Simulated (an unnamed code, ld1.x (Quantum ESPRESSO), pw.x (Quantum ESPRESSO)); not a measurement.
# titanium: does the RRKJ potential hold in the solid?

titanium (Ti), norm-conserving RRKJ (Kleinman–Bylander form), made with ld1.x (Quantum ESPRESSO) 7.5 (PBE, scalar-relativistic). Core [Ar], reference 3d2.5 4s1.5 4p0. Waves: 4s (bound): rc 2.80 bohr; 3d (bound): rc 2.35 bohr; 4f channel at 0.1 Ry: rc 2.90 bohr; 4p (bound, empty): rc 3.15 bohr. Local part: the p channel. Core correction: a·sin(br)/r model core inside 1.40 bohr. rho0 = 0.02.

Crystal test: fcc Ti in pw.x 7.5, no spin, 14³ k-points, Fermi–Dirac smearing 0.01 Ry, cutoffs 50/200 Ry. The reference is all-electron LAPW (unnamed code) with the same functional, mesh and smearing; V0 and B0 come from Birch–Murnaghan fits to the pressures at five volumes. Errors are pseudo minus all-electron; Δ is the rms difference of the E(V) curves that follow from these fits, minima aligned, over ±6 % about the mean V0. Mesh and smearing are coarse, so the numbers serve the comparison and aren't converged zero-temperature values; the lattice is a test structure that the element need not adopt.

```
V (Å³/atom)  P all-electron (GPa)  P pseudo (GPa)
     16.608                  5.83           16.95
     17.045                  2.70           12.83
     17.482                 -0.10            9.15
     17.919                 -2.60            5.85
     18.356                 -4.83            2.89
```

All-electron: a0 = 4.119 Å (V0 = 17.47 Å³/atom), B0 = 106.1 GPa.

Pseudopotential: mean pressure error (GPa): +9.33. The pressure does not cross zero within the volumes sampled, so no fit is given. The largest radius (3.15 bohr) exceeds half the bond length (2.75 bohr), so the spheres overlap, which is one possible source of error among others. This is a poor potential for the solid. Atomic configuration tests: 1 of 7 tests not solved or not reliable. The logarithmic derivative shows an extra or strongly shifted pseudo pole above the reference energy (s near 1.38 Ry).

Task: At the middle volume, how do free energy and pressure move when the wave cutoff is lowered (ecutrho kept at four times it)?

Result:

```
cutoff (Ry)  shift of F (meV/atom)  shift of P (GPa)
         22                +1520.3            -69.08
         30                  +31.6             -3.22
         40                   +6.3             -0.32
```

The run at the middle volume (104 k-points, 8 iterations) took about 6.7 s on one core of a shared host (Neoverse-V1, 32 threads, 247 GiB, load 23).
